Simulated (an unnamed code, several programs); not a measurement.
ZnSnN2, ordered on the zincblende lattice (P-4m2) with 4 atoms a cell, relaxed with r2SCAN in the unnamed code (plane waves, PAW): the symmetry is P-4m2 (No. 115, tetragonal); conventional cell a = 3.382 Å, c = 4.700 Å, 13.44 Å³ an atom. Zn has 4 N at 2.05 Å; N has 2 Zn at 2.05 Å and 2 Sn at 2.07 Å; Sn has 4 N at 2.07 Å. The cell was then scaled with its shape and fractional coordinates held, which makes it stiffer than a relaxed compression. These are computed values for a spin-unpolarised cell that may be hypothetical; none is a measurement.

```
V (Å³/atom)  E (meV/atom)
     12.632         26.93
     13.439          0.00
     13.842          5.73
     14.245         21.65
```

Problem. Pass a cubic E = c₀ + c₁u + c₂u² + c₃u³, with u = V − 13.539 Å³, through these points.

Solution. c₀ = 0.37, c₁ = +7.292, c₂ = 35.856, c₃ = -4.9338 (meV and Å³).

Problem. Where is the minimum, and what bulk modulus follows?

Solution. dE/du = 0 at u = -0.100, so V₀ = 13.44 Å³. B = V₀ d²E/dV² = 13.44 × (2c₂ + 6c₃u) = 13.44 × 74.662 = 1003 meV/Å³, and 1 meV/Å³ is 0.16022 GPa: 161 GPa. A third-order Birch-Murnaghan fit to all five points gives 13.44 Å³ and 159 GPa.

Problem. Predict the energy and the pressure at the withheld volume, 13.036 Å³.

Solution. With u = -0.503: E ≈ 6.40 meV and P = −dE/dV ≈ +5.21 GPa. The run gives 6.34 meV and, from its stress, +5.19 GPa.

Time and hardware: 5 of the runs behind this (r2SCAN single point; inputs of 4 atoms) needed 5.5 to 6.2 s of wall time each (median 5.7 s), on 2 threads of Arm Neoverse V1. Launch command: `dft run input.yaml --threads 2 --pin off --max-ram 2764MiB --backend cpu --events-out ev --progress --plain --runs-dir out`. The hosts were shared, so the times are rough. The unnamed code was a development build.
